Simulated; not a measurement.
This input for CaSn₃ (AuCu3-type structure) was spoiled on purpose:

```yaml
crystal:
  lattice:
    - [4.7755674977, 0.0, 0.0]
    - [0.0, 4.7755674977, 0.0]
    - [0.0, 0.0, 4.7755674977]
  atoms:
    - { symbol: Ca, position: [0.0, 0.0, 0.0] }
    - { symbol: Sn, position: [0.0, 0.5, 0.5] }
    - { symbol: Sn, position: [0.5, 0.5, 0.0] }
    - { symbol: Sn, position: [0.5, 0.0, 0.5] }
basis:
  ecutwfc: 420
  ecutrho_ratio: 4
kpoints:
  mp_grid: { grid: [8, 8, 8] }
hamiltonian:
  xc: pbe
scf:
  occupations: { method: gaussian, width: 0.05 }
  max_iter: 75
output:
  forces: true
  stress: true
magnetization:
  spin_polarized: many
```

Launched as:
```sh
dft run input.yaml --threads 2 --pin off --max-ram 2662MiB --backend cpu --events-out ev --progress --plain --runs-dir out
```

Q: What is wrong with it?

A: A value of the wrong type. Against the sound input: magnetization.spin_polarized: "many" (the cap on iterations is only a precaution).

What the program printed:

```
Error: YAML parse error: error: line 25 column 19: invalid boolean (strict mode expects true/false)
  --> <input>:25:19
   |
```

The input was refused before any iteration. It took of the order of 0.01 core-seconds on a shared host. The run before the change (PBE, 420 eV, 8×8×8 mesh) gave:

| run | P (GPa) | gap on the mesh (eV) | cell moment (μB) | largest force component (eV/Å) |
| --- | --- | --- | --- | --- |
| sound | 0.0 | metal | – | 0.000 |

The compound is reported in the structure type of the start.
